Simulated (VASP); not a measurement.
# C3N4 (Pm-3m) in VASP: further runs

One crystal, C3N4, is run at these levels: PBE; tasks: single point, relaxation of cell and atoms.

Program: VASP 6.6.1. These are calculated values, not measurements. Logs are shortened: lines on timing, memory, paths and dates and some standing lists are left out, and cuts for length are marked.

**1. The cell of the first run**

It takes space group Pm-3m (No. 221, cubic). Conventional cell: a = 3.458 Å, b = 3.458 Å, c = 3.458 Å, α = 90.00°, β = 90.00°, γ = 90.00°. C (site symmetry 4/mmm) is surrounded by 6 N at 1.73 Å. N (site symmetry m-3m) has 6 C at 1.73 Å as nearest neighbours. N (site symmetry 4/mmm) is surrounded by 4 C at 1.73 Å.

The cell was built by a generator and needn't be a form met in nature.

**2. Single point, PBE (species swapped into the W3N4 type (Pm-3m, No. 221))**

INCAR

```
PREC = Accurate
ENCUT = 520
EDIFF = 1E-6
ISMEAR = 0
SIGMA = 0.1
LREAL = F
LASPH = T
NELM = 100
ALGO = Normal
ISIF = 2
LWAVE = F
LCHARG = F
GGA = PE
NBANDS = 25
```

KPOINTS

```
regular mesh
0
Gamma
  12 12 12
```

POSCAR

```
C3N4
1.0
    3.4577415898      0.0000000000      0.0000000000
    0.0000000000      3.4577415898      0.0000000000
    0.0000000000      0.0000000000      3.4577415898
C N
3 4
Direct
    0.5000000000      0.5000000000      0.0000000000
    0.0000000000      0.5000000000      0.5000000000
    0.5000000000      0.0000000000      0.5000000000
    0.5000000000      0.5000000000      0.5000000000
    0.5000000000      0.0000000000      0.0000000000
    0.0000000000      0.5000000000      0.0000000000
    0.0000000000      0.0000000000      0.5000000000
```

Potentials or basis: VASP PAW PBE potentials, release 64 (C, N).

Started as:

```
$ cat potpaw_PBE.64/C/POTCAR potpaw_PBE.64/N/POTCAR > POTCAR
$ mpirun -np 1 vasp_std > vasp.out
```

OUTCAR:

```text
PREC = Accurate
   ENCUT = 520
   EDIFF = 1E-6
   ISMEAR = 0
   LREAL = F
   LASPH = T
   NELM = 100
   ISIF = 2
   GGA = PE

 ion  position               nearest neighbor table
   1  0.500  0.500  0.000-   4 1.73   5 1.73   6 1.73   4 1.73   5 1.73   6 1.73
   2  0.000  0.500  0.500-   4 1.73   6 1.73   7 1.73   6 1.73   7 1.73   4 1.73
   3  0.500  0.000  0.500-   4 1.73   5 1.73   7 1.73   5 1.73   4 1.73   7 1.73
   4  0.500  0.500  0.500-   1 1.73   2 1.73   3 1.73   1 1.73   3 1.73   2 1.73
   5  0.500  0.000  0.000-   1 1.73   3 1.73   3 1.73   1 1.73
   6  0.000  0.500  0.000-   1 1.73   2 1.73   2 1.73   1 1.73
   7  0.000  0.000  0.500-   2 1.73   3 1.73   2 1.73   3 1.73

  LATTYP: Found a simple cubic cell.
 ALAT       =     3.4577415898

  Lattice vectors:

 A1 = (   3.4577415898,   0.0000000000,   0.0000000000)
 A2 = (   0.0000000000,   3.4577415898,   0.0000000000)
 A3 = (   0.0000000000,   0.0000000000,   3.4577415898)

Analysis of symmetry for initial positions (statically):
=====================================================================
 Subroutine PRICEL returns:
 Original cell was already a primitive cell.

 Routine SETGRP: Setting up the symmetry group for a
 simple cubic supercell.

 Subroutine GETGRP returns: Found 48 space group operations
 (whereof 48 operations were pure point group operations)
 out of a pool of 48 trial point group operations.

The static configuration has the point symmetry O_h .

Analysis of symmetry for dynamics (positions and initial velocities):
=====================================================================
 Subroutine PRICEL returns:
 Original cell was already a primitive cell.

 Routine SETGRP: Setting up the symmetry group for a
 simple cubic supercell.

 Subroutine GETGRP returns: Found 48 space group operations
 (whereof 48 operations were pure point group operations)
 out of a pool of 48 trial point group operations.

The dynamic configuration has the point symmetry O_h .

 Subroutine INISYM returns: Found 48 space group operations
 (whereof 48 operations are pure point group operations),
 and found     1 'primitive' translations

----------------------------------------------------------------------------------------

                                     Primitive cell

  volume of cell :      41.3407

  direct lattice vectors                    reciprocal lattice vectors
     3.457741590  0.000000000  0.000000000     0.289206112  0.000000000  0.000000000
     0.000000000  3.457741590  0.000000000     0.000000000  0.289206112  0.000000000
     0.000000000  0.000000000  3.457741590     0.000000000  0.000000000  0.289206112

  length of vectors
     3.457741590  3.457741590  3.457741590     0.289206112  0.289206112  0.289206112

  position of ions in fractional coordinates (direct lattice)
     0.500000000  0.500000000  0.000000000
     0.000000000  0.500000000  0.500000000
     0.500000000  0.000000000  0.500000000
     0.500000000  0.500000000  0.500000000
     0.500000000  0.000000000  0.000000000
     0.000000000  0.500000000  0.000000000
     0.000000000  0.000000000  0.500000000

  ion indices of the primitive-cell ions
   primitive index   ion index
                 1           1
                 2           2
                 3           3
                 4           4
                 5           5
                 6           6
                 7           7

----------------------------------------------------------------------------------------

 KPOINTS: regular mesh

Automatic generation of k-mesh.
 Grid dimensions read from file:
 generate k-points for:   12   12   12

 Generating k-lattice:

  Cartesian coordinates                     Fractional coordinates (reciprocal lattice)
     0.024100509  0.000000000  0.000000000     0.083333333  0.000000000  0.000000000
     0.000000000  0.024100509  0.000000000     0.000000000  0.083333333  0.000000000
     0.000000000  0.000000000  0.024100509     0.000000000  0.000000000  0.083333333

  Length of vectors
     0.024100509  0.024100509  0.024100509

[... 49 lines left out ...]

 k-point     1 :       0.0000    0.0000    0.0000
  band No.  band energies     occupation
      1     -14.1865      2.00000
      2      -5.8657      2.00000
      3      -5.8657      2.00000
      4      -4.9335      2.00000
      5      -2.9398      2.00000
      6      -2.9398      2.00000
[... 17 lines left out ...]
     24      19.7963      0.00000
     25      20.0256      0.00000

 k-point     2 :       0.0833    0.0000    0.0000
  band No.  band energies     occupation
      1     -14.1212      2.00000
      2      -6.3314      2.00000
      3      -5.8195      2.00000
      4      -5.1178      2.00000
      5      -2.8802      2.00000
      6      -2.8802      2.00000
[... 17 lines left out ...]
     24      20.0208      0.00000
     25      20.0370      0.00000

 k-point     3 :       0.1667    0.0000    0.0000
  band No.  band energies     occupation
      1     -13.9268      2.00000
      2      -7.3945      2.00000
      3      -5.6857      2.00000
      4      -5.1575      2.00000
      5      -2.7054      2.00000
      6      -2.7054      2.00000
[... 17 lines left out ...]
     24      20.1036      0.00000
     25      20.1856      0.00000

 k-point     4 :       0.2500    0.0000    0.0000
  band No.  band energies     occupation
      1     -13.6094      2.00000
      2      -8.5263      2.00000
      3      -5.4773      2.00000
      4      -5.1030      2.00000
      5      -2.4280      2.00000
      6      -2.4280      2.00000
[... 17 lines left out ...]
     24      19.9919      0.00000
     25      20.1729      0.00000
[... 477 lines left out ...]
 k-point    22 :       0.5000    0.2500    0.0000
  band No.  band energies     occupation
      1     -11.8691      2.00000
      2     -10.2869      2.00000
      3      -7.0612      2.00000
      4      -6.1249      2.00000
      5      -2.5802      2.00000
      6      -0.9931      2.00000
[... 17 lines left out ...]
     24      18.0798      0.00000
     25      18.7221      0.00000

 k-point    23 :       0.3333    0.3333    0.0000
  band No.  band energies     occupation
      1     -12.1923      2.00000
      2      -8.7617      2.00000
      3      -8.5941      2.00000
      4      -6.0456      2.00000
      5      -2.4089      2.00000
      6      -1.1667      2.00000
[... 17 lines left out ...]
     24      18.4192      0.00000
     25      18.7196      0.00000

 k-point    24 :       0.4167    0.3333    0.0000
  band No.  band energies     occupation
      1     -11.7205      2.00000
      2      -9.5137      2.00000
      3      -8.2665      2.00000
      4      -6.5541      2.00000
      5      -2.3373      2.00000
      6      -0.8324      2.00000
[... 17 lines left out ...]
     24      17.6094      0.00000
     25      18.8679      0.00000

 [... further k-points ...]
[... 5 lines left out ...]
  --------------------------------------------------------------------------------------
  -------------------------------------------------------------------------------------
  Total       -0.0140527     -0.0140527     -0.0140527      0.0000000      0.0000000      0.0000000
  in kB       -0.5446184     -0.5446184     -0.5446184      0.0000000      0.0000000      0.0000000
  external PRESSURE =      -0.5446184 kB  Pullay stress =       0.0000000 kB

 VOLUME and BASIS-vectors are now :
 -----------------------------------------------------------------------------
  energy-cutoff  :      520.00
  volume of cell :       41.34
      direct lattice vectors                 reciprocal lattice vectors
     3.457741590  0.000000000  0.000000000     0.289206112  0.000000000  0.000000000
     0.000000000  3.457741590  0.000000000     0.000000000  0.289206112  0.000000000
     0.000000000  0.000000000  3.457741590     0.000000000  0.000000000  0.289206112

 POSITION                                       TOTAL-FORCE (eV/Angst)
 -----------------------------------------------------------------------------------
      1.72887      1.72887      0.00000         0.000000      0.000000      0.000000
      0.00000      1.72887      1.72887         0.000000      0.000000      0.000000
      1.72887      0.00000      1.72887         0.000000      0.000000      0.000000
      1.72887      1.72887      1.72887         0.000000      0.000000      0.000000
      1.72887      0.00000      0.00000         0.000000      0.000000      0.000000
      0.00000      1.72887      0.00000         0.000000      0.000000      0.000000
      0.00000      0.00000      1.72887         0.000000      0.000000      0.000000
 -----------------------------------------------------------------------------------
    total drift:                                0.000000      0.000000     -0.000000

  FREE ENERGIE OF THE ION-ELECTRON SYSTEM (eV)
  ---------------------------------------------------
  free  energy   TOTEN  =       -41.1798351936 eV

  energy  without entropy=      -41.1666547389  energy(sigma->0) =      -41.17324497
```

It took 46 s on 1 thread of Intel Xeon Platinum 8488C (Sapphire Rapids), shared host; peak memory 0.19 GiB.

Results:

```
Free energy            : -41.1798 eV
Pressure               : -0.1 GPa
Band gap on the k mesh : none (metal or under the smearing width)
```

**3. Relaxation of cell and atoms, PBE (species swapped into the W3N4 type (Pm-3m, No. 221))**

INCAR

```
  PREC = Accurate
  ENCUT = 600
  EDIFF = 1E-6
  ISMEAR = 0
  SIGMA = 0.1
  LREAL = False
  LASPH = True
  NELM = 60
  ALGO = Fast
  ISIF = 3
  LWAVE = False
  LCHARG = False
  GGA = PE
  IBRION = 2
  NSW = 100
  EDIFFG = -0.01
```

KPOINTS is that of step 2.

Changes to POSCAR since step 2:

```diff
@@ -2,5 +2,5 @@
 1.0
-    3.4577415898      0.0000000000      0.0000000000
-    0.0000000000      3.4577415898      0.0000000000
-    0.0000000000      0.0000000000      3.4577415898
+    3.4516217087      0.0000000000      0.0000000000
+    0.0000000000      3.4516217087      0.0000000000
+    0.0000000000      0.0000000000      3.4516217087
 C N
```

Potentials or basis: VASP PAW PBE potentials, release 64 (C, N).

Started as:

```
$ cat potpaw_PBE.64/C/POTCAR potpaw_PBE.64/N/POTCAR > POTCAR
$ mpirun -np 1 vasp_std > vasp.out
```

It took 76 s on 1 thread of Intel Xeon Platinum 8488C (Sapphire Rapids), shared host; peak memory 0.19 GiB.

It converged, with:

* Free energy: -41.1900 eV
* Relaxed volume: 5.90 Å³/atom
* Relaxed cell: a = 3.456 Å, b = 3.456 Å, c = 3.456 Å, α = 90.00°, β = 90.00°, γ = 90.00°
* Space group after relaxing (to 0.05 Å): Pm-3m (No. 221)
* Energy gained by relaxing: 0.1 meV/atom
* Ionic steps: 3
* Pressure after relaxing: 0.0 GPa
* Band gap on the k mesh: none (metal or under the smearing width)

Step by step:
| step | energy change (eV) | largest force (eV/Å) | pressure (GPa) | volume (Å³) |
| --- | --- | --- | --- | --- |
| 1 | 0.0000 | 0.0000 | 1.06 | 41.12 |
| 2 | -0.0004 | 0.0000 | -0.54 | 41.35 |
| 3 | -0.0005 | 0.0000 | -0.01 | 41.28 |

Final structure:
```
C N
1.0
     3.45593    0.00000    0.00000
     0.00000    3.45593    0.00000
     0.00000    0.00000    3.45593
C N
3 4
Direct
  0.50000 0.50000 0.00000
  0.00000 0.50000 0.50000
  0.50000 0.00000 0.50000
  0.50000 0.50000 0.50000
  0.50000 0.00000 0.00000
  0.00000 0.50000 0.00000
  0.00000 0.00000 0.50000
```

Levels at points of the mesh, in eV from the Fermi level:
```tsv
k point	band 14	band 15	band 16	band 17	band 18	band 19
(0.00, 0.00, 0.00)	-4.84	-4.84	0.32	0.32	0.32	1.48
(0.50, 0.00, 0.00)	-2.72	-0.90	-0.90	0.16	1.17	3.50
(0.50, 0.50, 0.00)	-1.73	-1.73	-0.71	2.06	2.54	2.54
(0.50, 0.50, 0.50)	-0.91	0.90	0.90	1.03	1.03	1.25
```

**4. Single point, PBE (species swapped into the W3N4 type (Pm-3m, No. 221))**

INCAR

```
PREC     = Accurate       # precision mode
ENCUT    = 520            # plane-wave cutoff, eV
EDIFF    = 1E-6           # SCF threshold, eV
ISMEAR   = 0              # smearing method
SIGMA    = 0.1            # smearing width, eV
LREAL    = False          # projectors in reciprocal space
LASPH    = True           # aspherical terms in the spheres
NELM     = 80             # most SCF steps
ALGO     = Fast           # electronic algorithm
ISIF     = 2              # what is computed and relaxed
LWAVE    = False          # write WAVECAR
LCHARG   = False          # write CHGCAR
GGA      = PE             # functional
NBANDS   = 25             # bands
```

KPOINTS

```
Automatic mesh
0
Gamma
  6 6 6
```

POSCAR is that of step 3.

Started as:

```
$ cat potpaw_PBE.64/C/POTCAR potpaw_PBE.64/N/POTCAR > POTCAR
$ mpirun -np 1 vasp_std > vasp.out
```

It took 14 s on 1 thread of Intel Xeon Platinum 8488C (Sapphire Rapids), shared host; peak memory 0.15 GiB.

The run converged. Its results:

```yaml
Free_energy: -41.0755 eV
Pressure: -0.2 GPa
Band_gap_on_the_k_mesh: none (metal or under the smearing width)
```

Levels at points of the mesh, in eV from the Fermi level:
```
           k point  band 12  band 13  band 14  band 15  band 16  band 17  band 18  band 19  band 20  band 21
(0.00, 0.00, 0.00)    -5.23    -5.23    -4.91    -4.91     0.28     0.28     0.28     1.45     8.68     8.68
(0.50, 0.00, 0.00)    -5.43    -5.10    -2.78    -0.94    -0.94     0.07     1.11     3.46     3.95     6.53
(0.50, 0.50, 0.00)    -2.50    -2.17    -1.81    -1.81    -0.78     1.99     2.47     2.47     2.67     3.56
(0.50, 0.50, 0.50)    -0.97    -0.97    -0.97     0.78     0.78     1.00     1.00     1.15     1.15     1.15
```

**5. Relaxation of cell and atoms, PBE (species swapped into the W3N4 type (Pm-3m, No. 221))**

INCAR

```
SYSTEM = C3N4
ALGO = Normal
EDIFF = 1E-6
EDIFFG = -0.04
ENCUT = 600
GGA = PE
IBRION = 2
ISIF = 3
ISMEAR = 0
LASPH = .TRUE.
LCHARG = .FALSE.
LREAL = .FALSE.
LWAVE = .FALSE.
NELM = 80
NSW = 90
PREC = Accurate
SIGMA = 0.1
```

KPOINTS

```
k-points
0
G
  6 6 6
  0 0 0
```

Changes to POSCAR since step 4:

```diff
@@ -2,5 +2,5 @@
 1.0
-    3.4516217087      0.0000000000      0.0000000000
-    0.0000000000      3.4516217087      0.0000000000
-    0.0000000000      0.0000000000      3.4516217087
+    3.4810144177      0.0000000000      0.0000000000
+    0.0000000000      3.4810144177      0.0000000000
+    0.0000000000      0.0000000000      3.4810144177
 C N
```

Started as:

```
$ cat potpaw_PBE.64/C/POTCAR potpaw_PBE.64/N/POTCAR > POTCAR
$ mpirun -np 1 vasp_std > vasp.out
```

It took 26 s on 1 thread of Intel Xeon Platinum 8488C (Sapphire Rapids), shared host; peak memory 0.15 GiB.

Results (log left out):

```
Free energy                            : -41.0908 eV
Relaxed volume                         : 5.86 Å³/atom
Relaxed cell                           : a = 3.449 Å, b = 3.449 Å, c = 3.449 Å, α = 90.00°, β = 90.00°, γ = 90.00°
Space group after relaxing (to 0.05 Å) : Pm-3m (No. 221)
Energy gained by relaxing              : 3.8 meV/atom
Ionic steps                            : 3
Pressure after relaxing                : 0.0 GPa
Band gap on the k mesh                 : none (metal or under the smearing width)
```

Step by step:
```
step  energy change (eV)  largest force (eV/Å)  pressure (GPa)  volume (Å³)
   1              0.0000                0.0000           -7.14        42.18
   2             -0.0219                0.0000            3.20        40.56
   3             -0.0264                0.0000           -0.02        41.03
```

Final structure:
```
C N
1.0
     3.44894    0.00000    0.00000
     0.00000    3.44894    0.00000
     0.00000    0.00000    3.44894
C N
3 4
Direct
  0.50000 0.50000 0.00000
  0.00000 0.50000 0.50000
  0.50000 0.00000 0.50000
  0.50000 0.50000 0.50000
  0.50000 0.00000 0.00000
  0.00000 0.50000 0.00000
  0.00000 0.00000 0.50000
```

Levels at points of the mesh, in eV from the Fermi level:
| k point | band 12 | band 13 | band 14 | band 15 | band 16 | band 17 | band 18 | band 19 | band 20 |
| --- | --- | --- | --- | --- | --- | --- | --- | --- | --- |
| (0.00, 0.00, 0.00) | -5.25 | -5.25 | -4.90 | -4.90 | 0.28 | 0.28 | 0.28 | 1.47 | 8.70 |
| (0.50, 0.00, 0.00) | -5.44 | -5.10 | -2.79 | -0.94 | -0.94 | 0.07 | 1.11 | 3.47 | 3.95 |
| (0.50, 0.50, 0.00) | -2.51 | -2.18 | -1.82 | -1.82 | -0.79 | 1.99 | 2.47 | 2.47 | 2.67 |
| (0.50, 0.50, 0.50) | -0.97 | -0.97 | -0.97 | 0.78 | 0.78 | 1.00 | 1.00 | 1.14 | 1.14 |

**6. Single point, PBE (species swapped into the W3N4 type (Pm-3m, No. 221))**

INCAR

```
SYSTEM = C3N4
PREC = Accurate
ENCUT = 520
EDIFF = 1E-6
ISMEAR = 0
SIGMA = 0.1
LREAL = .FALSE.
LASPH = .TRUE.
NELM = 100
ALGO = Normal
ISIF = 2
LWAVE = .FALSE.
LCHARG = .FALSE.
GGA = PE
NBANDS = 25
```

KPOINTS

```
regular mesh
0
G
  4 4 4
  0 0 0
```

Changes to POSCAR since step 5:

```diff
@@ -2,5 +2,5 @@
 1.0
-    3.4810144177      0.0000000000      0.0000000000
-    0.0000000000      3.4810144177      0.0000000000
-    0.0000000000      0.0000000000      3.4810144177
+    4.0087557600      0.0000000000      0.0000000000
+    0.0000000000      4.0087557600      0.0000000000
+    0.0000000000      0.0000000000      4.0087557600
 C N
```

Potentials or basis: VASP PAW PBE potentials, release 64 (C, N).

Started as:

```
$ cat potpaw_PBE.64/C/POTCAR potpaw_PBE.64/N/POTCAR > POTCAR
$ mpirun -np 1 vasp_std > vasp.out
```

It took 12 s on 1 thread of Intel Xeon Platinum 8488C (Sapphire Rapids), shared host; peak memory 0.16 GiB.

Results (log left out):

* Free energy: -36.5053 eV
* Pressure: -45.6 GPa
* Band gap on the k mesh: none (metal or under the smearing width)

Levels at points of the mesh, in eV from the Fermi level:
```
           k point  band 14  band 15  band 16  band 17  band 18  band 19
(0.00, 0.00, 0.00)    -2.91    -2.91    -2.91     0.28     0.28     0.28
(0.50, 0.00, 0.00)    -1.80    -0.30    -0.30    -0.23     0.58     1.51
(0.50, 0.50, 0.00)    -0.75    -0.75    -0.12     0.93     1.38     1.38
(0.50, 0.50, 0.50)    -0.38     0.68     0.68     1.30     1.30     1.43
```

Caveat: the k mesh is coarse (spacing up to 0.39 Å⁻¹), so the values aren't converged; the pressure on the cell as given is tens of GPa.

**7. The runs side by side**

| task | cell | k mesh | cutoff (eV) | mesh quality | gap on the mesh (eV) | pressure (GPa) | relaxed volume (Å³/atom) |
| --- | --- | --- | --- | --- | --- | --- | --- |
| single point | species swapped into the W3N4 type (Pm-3m, No. 221) | 12 × 12 × 12 | 520 | not flagged | none | -0.1 | - |
| relaxation of cell and atoms | relaxed from: species swapped into the W3N4 type (Pm-3m, No. 221) | 12 × 12 × 12 | 600 | not flagged | none | 0.0 | 5.90 |
| single point | species swapped into the W3N4 type (Pm-3m, No. 221) | 6 × 6 × 6 | 520 | not flagged | none | -0.2 | - |
| relaxation of cell and atoms | relaxed from: species swapped into the W3N4 type (Pm-3m, No. 221) | 6 × 6 × 6 | 600 | not flagged | none | 0.0 | 5.86 |
| single point | species swapped into the W3N4 type (Pm-3m, No. 221) | 4 × 4 × 4 | 520 | coarse | none | -45.6 | - |

Alike in all rows: level PBE; potentials or basis VASP PAW PBE potentials, release 64 (C, N); no spin polarisation; smearing gaussian 0.1 eV.

Caveats: some runs use coarse meshes; the pressure on the cell as given is tens of GPa (some runs).

Total energies depend on the potentials used, so only differences within one code and one set of settings carry meaning.
